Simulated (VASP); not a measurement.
## A few sheets of TiTe2: what the settings do to the level below the vacuum

Aim: find which settings matter for a slab model of a few sheets of TiTe2, and what they cost.

Program: VASP 6.6.1. Level of theory: LDA, no spin polarisation; plane waves and PAW (Te, Ti), in the first sound run; inputs show where later runs differ. Results are calculated unless marked as measured.

Report form: the programs' logs are mostly left out.

### Step 1. The starting structure

The cell holds 6 atoms: 4 Te and 2 Ti. Cell: a = 3.777 Å, b = 3.777 Å, c = 24.913 Å, α = 90.0°, β = 90.0°, γ = 120.0°. It derives from TiTe2. A few sheets cut from a layered arrangement of the crystal. Vacuum lies along c.

### Step 2. The base run

The base run sets the number that all others are held against.

Contents of INCAR:

```
SYSTEM = TiTe2
PREC = Normal
ENCUT = 350
EDIFF = 1E-06
NELM = 120
ISMEAR = 0
SIGMA = 0.05
LREAL = .FALSE.
ALGO = Normal
GGA = CA
NBANDS = 22
LASPH = .TRUE.
LORBIT = 11
LWAVE = .FALSE.
LCHARG = .FALSE.
KPAR = 4
IDIPOL = 3
LDIPOL = .TRUE.
DIPOL = 0.5 0.5 0.5
LVHAR = .TRUE.
LVACPOTAV = .TRUE.
NEDOS = 1500
```

Contents of POSCAR:

```
TiTe2
1.0
    3.7770000000      0.0000000000      0.0000000000
   -1.8885000000      3.2709779500      0.0000000000
    0.0000000000      0.0000000000     24.9133488000
Te Ti
4 2
Direct
    0.6666666670      0.3333333330      0.6989565690
    0.3333333330      0.6666666670      0.5618674600
    0.6666666670      0.3333333330      0.4381325400
    0.3333333330      0.6666666670      0.3010434310
    0.0000000000      0.0000000000      0.6304120140
    0.0000000000      0.0000000000      0.3695879860
```

Contents of KPOINTS:

```
Automatic mesh
0
Gamma
9 9 1
0 0 0
```

Potentials, in the order of the species: Te and Ti (PBE family, release 64).

Started as:

```sh
> mpirun -np 4 vasp_std
```

The job ended after 7.4 s (4 MPI ranks of Intel Xeon 6975P-C (Granite Rapids), shared host; peak memory 0.74 GiB; 26 s of CPU time).

This run has no spin polarisation, so a moment on Ti, if there is one, isn't seen. The PAW data sets were made with PBE, though LDA sets exist; this is a small mismatch. The data set Ti keeps the semicore shell frozen, which is cheaper and a little less accurate.

This step gave:

```yaml
electronic_cycles: 26
electrons: 32
free_energy_toten: -36.21 eV
energy_at_zero_smearing: -36.21 eV
fermi_energy: 0.2515 eV
labelled_metallic_from_the_levels_on_this_mesh: yes
dipole_moment: 0, 0, 0 e·Å
vacuum_levels: 5.483, 5.483 eV
work_functions_of_the_upper_and_lower_face: 5.231, 5.231 eV
highest_filled_level_below_the_vacuum: 5.231 eV
```

Zero at the Fermi level. Table of planar average of the electrostatic potential by height:

height (Å), planar average of the electrostatic potential (eV) and a bar from the least value:
```
      0.0        5.2 ##############################
      0.5        5.2 ##############################
      1.0        5.2 ##############################
      1.5        5.2 ##############################
      2.0        5.2 ##############################
      2.5        5.2 ##############################
      3.0        5.2 ##############################
      3.5        5.2 ##############################
      4.0        5.2 ##############################
      4.5        5.2 ##############################
      5.0        5.2 ##############################
      5.5        5.0 ##############################
      6.0        4.4 #############################
      6.5        1.8 #########################
      7.0       -8.5 ##########
      7.5      -15.1 
      8.0       -9.8 ########
      8.5       -2.3 ###################
      9.0       -2.2 ###################
      9.5       -2.1 ###################
     10.0       -3.0 ##################
     10.5      -11.5 #####
     11.0      -14.9 
     11.5       -6.6 #############
     12.0        2.3 ##########################
     12.5        3.7 ############################
     13.0        1.6 #########################
     13.5       -8.7 ##########
     14.0      -15.2 
     14.5       -9.9 ########
     15.0       -2.4 ###################
     15.5       -2.2 ###################
     16.0       -2.1 ###################
     16.5       -2.9 ##################
     17.0      -11.4 ######
     17.5      -14.7 #
     18.0       -6.4 #############
     18.5        2.6 ##########################
     19.0        4.6 #############################
     19.5        5.1 ##############################
     20.0        5.2 ##############################
     20.5        5.2 ##############################
     21.0        5.2 ##############################
     21.5        5.2 ##############################
     22.0        5.2 ##############################
     22.5        5.2 ##############################
     23.0        5.2 ##############################
     23.5        5.2 ##############################
     24.0        5.2 ##############################
     24.5        5.2 ##############################
```

Density of states in the PAW spheres, an atom over height of the layer and energy from the Fermi level.

Ten even steps from '_' (0.00 states/eV) to '@' (2.20 states/eV), each cell a mean:
```
__@@____@@__
__--____--__
..::....::..
............
::--::::--::
--##----##--
--++::::++--
::--::::--::
..::....::..
............
::::....::::
....::::....
....::::....
____________
____________
____________
____________
____________
____________
____________
____________
____________
```
Columns: height of the layer (Å) from 7.5 to 17.4 (not evenly spaced); rows upwards: energy from the Fermi level (eV) from -7.9 to 0.5.

Force by atom:

| atom | x (eV/Å) | y (eV/Å) | z (eV/Å) | size |
| --- | --- | --- | --- | --- |
| Te1 | 0.000 | 0.000 | -0.260 | 0.260 |
| Te2 | 0.000 | 0.000 | 0.282 | 0.282 |
| Te3 | 0.000 | 0.000 | -0.282 | 0.282 |
| Te4 | 0.000 | 0.000 | 0.260 | 0.260 |
| Ti5 | 0.000 | 0.000 | -0.138 | 0.138 |
| Ti6 | 0.000 | 0.000 | 0.138 | 0.138 |

The highest filled level lies 5.23 eV below the vacuum at the upper face.

Only the dipole across the slab is computed (IDIPOL = 3); zeros along the plane are no results.

The map of layer states is cut here 0.5 eV above the Fermi level, so it leaves out the states above that.

### Step 3. Another mesh, mesh points along a 3, k-mesh 3×3×1

The mesh decides how well the Fermi level or the band edge is found.

Changes to INCAR since step 2:

```diff
@@ -15,3 +15,3 @@
 LCHARG = .FALSE.
-KPAR = 4
+NCORE = 4
 IDIPOL = 3
@@ -21,2 +21 @@
 LVACPOTAV = .TRUE.
-NEDOS = 1500
```

POSCAR is that of step 2.

Contents of KPOINTS:

```
Automatic mesh
0
Gamma
3 3 1
0 0 0
```

Started as:

```sh
> mpirun -np 4 vasp_std
```

Wall time 3.2 s (4 MPI ranks); peak memory 0.45 GiB.

This step gave:

- free energy (TOTEN): -35.84 eV
- energy at zero smearing: -35.83 eV
- Fermi energy: 0.2821 eV
- vacuum levels: 5.514, 5.514 eV
- work functions of the upper and lower face: 5.232, 5.232 eV
- highest filled level below the vacuum: 5.232 eV

Force by atom:

| atom | x (eV/Å) | y (eV/Å) | z (eV/Å) | size |
| --- | --- | --- | --- | --- |
| Te1 | 0.000 | 0.000 | -0.206 | 0.206 |
| Te2 | 0.000 | 0.000 | 0.505 | 0.505 |
| Te3 | 0.000 | 0.000 | -0.505 | 0.505 |
| Te4 | 0.000 | 0.000 | 0.206 | 0.206 |
| Ti5 | 0.000 | 0.000 | -0.294 | 0.294 |
| Ti6 | 0.000 | 0.000 | 0.294 | 0.294 |

Against the base run its depth below the vacuum changes by +0.00 eV and the energy by +63.1 meV an atom.

### Step 4. Another mesh, mesh points along a 6, k-mesh 6×6×1

Changes to INCAR since step 3:

```diff
@@ -15,3 +15,3 @@
 LCHARG = .FALSE.
-NCORE = 4
+KPAR = 4
 IDIPOL = 3
```

POSCAR is that of step 3.

Contents of KPOINTS:

```
Automatic mesh
0
Gamma
6 6 1
0 0 0
```

Started as:

```sh
> mpirun -np 4 vasp_std
```

Elapsed: 5.8 s, on 4 MPI ranks; peak memory 0.69 GiB.

Against the base run its depth below the vacuum changes by +0.06 eV and the energy by +3.7 meV an atom.

### Step 5. Another mesh, mesh points along a 12, k-mesh 12×12×1

INCAR is that of step 4.

POSCAR is that of step 4.

Contents of KPOINTS:

```
Automatic mesh
0
Gamma
12 12 1
0 0 0
```

Started as:

```sh
> mpirun -np 4 vasp_std
```

Elapsed: 10 s, on 4 MPI ranks; peak memory 0.81 GiB.

Against the base run its depth below the vacuum changes by -0.02 eV and the energy by -1.0 meV an atom.

### Step 6. Comparing the runs

Times are for 4 MPI ranks of Intel Xeon 6975P-C (Granite Rapids), shared host. Results by setting:

| no. | mesh points along a | highest filled level below the vacuum (eV) | energy at zero smearing (eV) | time | memory (GiB) |
| --- | --- | --- | --- | --- | --- |
| 1 | 3 | 5.232 | -35.83 | 3.2 s | 0.45 |
| 2 | 6 | 5.295 | -36.18 | 5.8 s | 0.69 |
| 3 | 12 | 5.212 | -36.21 | 10 s | 0.81 |

### Step 7. Another vacuum, vacuum width 5

Too little vacuum lets the faces of neighbouring images overlap, and too much only costs plane waves.

INCAR is that of step 5.

Contents of POSCAR:

```
TiTe2
1.0
    3.7770000000      0.0000000000      0.0000000000
   -1.8885000000      3.2709779500      0.0000000000
    0.0000000000      0.0000000000     14.9133487991
Te Ti
4 2
Direct
    0.6666666670      0.3333333330      0.8323649481
    0.3333333330      0.6666666670      0.6033520795
    0.6666666670      0.3333333330      0.3966479205
    0.3333333330      0.6666666670      0.1676350519
    0.0000000000      0.0000000000      0.7178585130
    0.0000000000      0.0000000000      0.2821414870
```

Contents of KPOINTS:

```
Automatic mesh
0
Gamma
9 9 1
0 0 0
```

Started as:

```sh
> mpirun -np 4 vasp_std
```

Wall time 3.6 s (4 MPI ranks); peak memory 0.59 GiB; 12 s of CPU time.

Numbers from this step:

* electronic cycles: 16
* free energy (TOTEN): -36.22 eV
* energy at zero smearing: -36.22 eV
* Fermi energy: 3.925 eV

Force by atom:

| atom | x (eV/Å) | y (eV/Å) | z (eV/Å) | size |
| --- | --- | --- | --- | --- |
| Te1 | 0.000 | 0.000 | -0.225 | 0.225 |
| Te2 | 0.000 | 0.000 | 0.293 | 0.293 |
| Te3 | 0.000 | 0.000 | -0.293 | 0.293 |
| Te4 | 0.000 | 0.000 | 0.225 | 0.225 |
| Ti5 | 0.000 | 0.000 | -0.156 | 0.156 |
| Ti6 | 0.000 | 0.000 | 0.156 | 0.156 |

The program found no flat vacuum in this gap and printed no vacuum level, so no level below the vacuum can be given.

### Step 8. Another vacuum, vacuum width 8

INCAR is that of step 7.

Contents of POSCAR:

```
TiTe2
1.0
    3.7770000000      0.0000000000      0.0000000000
   -1.8885000000      3.2709779500      0.0000000000
    0.0000000000      0.0000000000     17.9133487991
Te Ti
4 2
Direct
    0.6666666670      0.3333333330      0.7767028351
    0.3333333330      0.6666666670      0.5860434097
    0.6666666670      0.3333333330      0.4139565903
    0.3333333330      0.6666666670      0.2232971649
    0.0000000000      0.0000000000      0.6813731217
    0.0000000000      0.0000000000      0.3186268783
```

KPOINTS is that of step 7.

Started as:

```sh
> mpirun -np 4 vasp_std
```

Elapsed: 4.8 s, on 4 MPI ranks; peak memory 0.62 GiB.

The program found no flat vacuum in this gap and printed no vacuum level, so no level below the vacuum can be given.

### Step 9. Another vacuum, vacuum width 24

INCAR is that of step 8.

Contents of POSCAR:

```
TiTe2
1.0
    3.7770000000      0.0000000000      0.0000000000
   -1.8885000000      3.2709779500      0.0000000000
    0.0000000000      0.0000000000     33.9133487991
Te Ti
4 2
Direct
    0.6666666670      0.3333333330      0.6461570318
    0.3333333330      0.6666666670      0.5454489357
    0.6666666670      0.3333333330      0.4545510643
    0.3333333330      0.6666666670      0.3538429682
    0.0000000000      0.0000000000      0.5958029834
    0.0000000000      0.0000000000      0.4041970166
```

KPOINTS is that of step 8.

Started as:

```sh
> mpirun -np 4 vasp_std
```

It took 10 s on 4 MPI ranks; peak memory 0.86 GiB.

Against the base run its depth below the vacuum changes by +0.00 eV and the energy by +0.1 meV an atom.

### Step 10. The series together

Times are for 4 MPI ranks of Intel Xeon 6975P-C (Granite Rapids), shared host. Results by setting:

| no. | vacuum width | electronic cycles | time | memory (GiB) |
| --- | --- | --- | --- | --- |
| 1 | 5 | 16 | 3.6 s | 0.59 |
| 2 | 8 | 20 | 4.8 s | 0.62 |
| 3 | 24 | 28 | 10 s | 0.86 |

### Step 11. A lower cutoff, ENCUT 210

A lower cutoff is cheaper, and the test is whether a potential difference survives it better than the total energy.

Changes to INCAR since step 9:

```diff
@@ -2,3 +2,3 @@
 PREC = Normal
-ENCUT = 350
+ENCUT = 210
 EDIFF = 1E-06
```

Contents of POSCAR:

```
TiTe2
1.0
    3.7770000000      0.0000000000      0.0000000000
   -1.8885000000      3.2709779500      0.0000000000
    0.0000000000      0.0000000000     24.9133488000
Te Ti
4 2
Direct
    0.6666666670      0.3333333330      0.6989565690
    0.3333333330      0.6666666670      0.5618674600
    0.6666666670      0.3333333330      0.4381325400
    0.3333333330      0.6666666670      0.3010434310
    0.0000000000      0.0000000000      0.6304120140
    0.0000000000      0.0000000000      0.3695879860
```

KPOINTS is that of step 9.

Started as:

```sh
> mpirun -np 4 vasp_std
```

Run time: 4.2 s. Hardware: 4 MPI ranks; peak memory 0.55 GiB.

This step gave:

* electronic cycles: 26
* Fermi energy: 0.2532 eV
* vacuum levels: 5.482, 5.482 eV
* work functions of the upper and lower face: 5.229, 5.229 eV
* highest filled level below the vacuum: 5.229 eV

Against the base run its depth below the vacuum changes by -0.00 eV and the energy by -0.5 meV an atom.

### Step 12. A lower cutoff, ENCUT 280

Changes to INCAR since step 11:

```diff
@@ -2,3 +2,3 @@
 PREC = Normal
-ENCUT = 210
+ENCUT = 280
 EDIFF = 1E-06
```

POSCAR is that of step 11.

KPOINTS is that of step 11.

Started as:

```sh
> mpirun -np 4 vasp_std
```

Run time: 5.2 s. Hardware: 4 MPI ranks; peak memory 0.65 GiB; 18 s of CPU time.

This step gave:

| Property | Result |
| --- | --- |
| Fermi energy | 0.2516 eV |
| vacuum levels | 5.483, 5.483 eV |
| work functions of the upper and lower face | 5.231, 5.231 eV |
| highest filled level below the vacuum | 5.231 eV |

Against the base run its depth below the vacuum changes by -0.00 eV and the energy by -0.1 meV an atom.

### Step 13. Another smearing width, SIGMA 0.02

The width trades sharpness at the Fermi level against the mesh needed.

Changes to INCAR since step 12:

```diff
@@ -2,3 +2,3 @@
 PREC = Normal
-ENCUT = 280
+ENCUT = 350
 EDIFF = 1E-06
@@ -6,3 +6,3 @@
 ISMEAR = 0
-SIGMA = 0.05
+SIGMA = 0.02
 LREAL = .FALSE.
```

POSCAR is that of step 12.

KPOINTS is that of step 12.

Started as:

```sh
> mpirun -np 4 vasp_std
```

Run time: 7.4 s. Hardware: 4 MPI ranks; peak memory 0.74 GiB.

Numbers from this step:

* Fermi energy: 0.2478 eV
* vacuum levels: 5.484, 5.484 eV
* work functions of the upper and lower face: 5.236, 5.236 eV
* highest filled level below the vacuum: 5.236 eV

Against the base run its depth below the vacuum changes by +0.00 eV and the energy by +0.1 meV an atom.

### Step 14. Another smearing width, SIGMA 0.4

Changes to INCAR since step 13:

```diff
@@ -6,3 +6,3 @@
 ISMEAR = 0
-SIGMA = 0.02
+SIGMA = 0.4
 LREAL = .FALSE.
```

POSCAR is that of step 13.

KPOINTS is that of step 13.

Started as:

```sh
> mpirun -np 4 vasp_std
```

Wall time 7.4 s (4 MPI ranks); peak memory 0.73 GiB; 26 s of CPU time.

This step gave:

| Quantity | Value |
| --- | --- |
| electronic cycles | 25 |
| free energy (TOTEN) | -36.32 eV |
| energy at zero smearing | -36.20 eV |
| Fermi energy | 0.2532 eV |
| vacuum levels | 5.465, 5.465 eV |
| work functions of the upper and lower face | 5.212, 5.212 eV |
| highest filled level below the vacuum | 5.212 eV |

Against the base run its depth below the vacuum changes by -0.02 eV and the energy by +0.8 meV an atom.

### Step 15. Another level, functional PBE, disp none

This step: PBE, no spin polarisation; plane waves and PAW (Te, Ti) (VASP 6.6.1).

Beside the numerical settings stands the choice of exchange and correlation.

Changes to INCAR since step 14:

```diff
@@ -6,6 +6,6 @@
 ISMEAR = 0
-SIGMA = 0.4
+SIGMA = 0.05
 LREAL = .FALSE.
 ALGO = Normal
-GGA = CA
+GGA = PE
 NBANDS = 22
```

POSCAR is that of step 14.

KPOINTS is that of step 14.

Started as:

```sh
> mpirun -np 4 vasp_std
```

Elapsed: 9.8 s, on 4 MPI ranks; peak memory 0.85 GiB.

Numbers from this step:

```yaml
free_energy_toten: -32.16 eV
energy_at_zero_smearing: -32.16 eV
fermi_energy: 0.5388 eV
vacuum_levels: 5.489, 5.489 eV
work_functions_of_the_upper_and_lower_face: 4.950, 4.950 eV
highest_filled_level_below_the_vacuum: 4.950 eV
```

Force by atom:

| atom | x (eV/Å) | y (eV/Å) | z (eV/Å) | size |
| --- | --- | --- | --- | --- |
| Te1 | 0.000 | 0.000 | 0.209 | 0.209 |
| Te2 | 0.000 | 0.000 | 0.031 | 0.031 |
| Te3 | 0.000 | 0.000 | -0.031 | 0.031 |
| Te4 | 0.000 | 0.000 | -0.209 | 0.209 |
| Ti5 | 0.000 | 0.000 | -0.123 | 0.123 |
| Ti6 | 0.000 | 0.000 | 0.123 | 0.123 |

Against the base run its depth below the vacuum changes by -0.28 eV.

### Step 16. Another level, functional PBEsol, disp none

This step: PBEsol, no spin polarisation; plane waves and PAW (Te, Ti) (VASP 6.6.1).

Changes to INCAR since step 15:

```diff
@@ -9,3 +9,3 @@
 ALGO = Normal
-GGA = PE
+GGA = PS
 NBANDS = 22
```

POSCAR is that of step 15.

KPOINTS is that of step 15.

Started as:

```sh
> mpirun -np 4 vasp_std
```

Run time: 9.8 s. Hardware: 4 MPI ranks; peak memory 0.84 GiB; 35 s of CPU time.

The PAW data sets were made with PBE, which is usual practice but a small mismatch for other functionals.

Against the base run its depth below the vacuum changes by -0.21 eV.

### Step 17. Another level, functional RPBE, disp none

This step: RPBE, no spin polarisation; plane waves and PAW (Te, Ti) (VASP 6.6.1).

Changes to INCAR since step 16:

```diff
@@ -9,3 +9,3 @@
 ALGO = Normal
-GGA = PS
+GGA = RP
 NBANDS = 22
```

POSCAR is that of step 16.

KPOINTS is that of step 16.

Started as:

```sh
> mpirun -np 4 vasp_std
```

The job ended after 9.8 s (4 MPI ranks; peak memory 0.84 GiB).

Against the base run its depth below the vacuum changes by -0.39 eV.

[end of part 1 of 2]

[Lines on the potential files, build, host, timing and source positions are cut from VASP's logs without a mark.]

[Logs are printed without paths, hosts, clocks, repeated set-up lines and the standing remarks that a program may print on its own settings, such as how far it seeks lower states.]

[Hosts, paths, dates, database ids (printed as entryN), source tags and the programs' standing remarks are cut or masked in the printed files.]

[In band tables of VASP the shares of atoms and orbitals are scaled to a sum of 1 inside the atoms' spheres.]

[Runs that stopped without an error message from VASP are left out.]
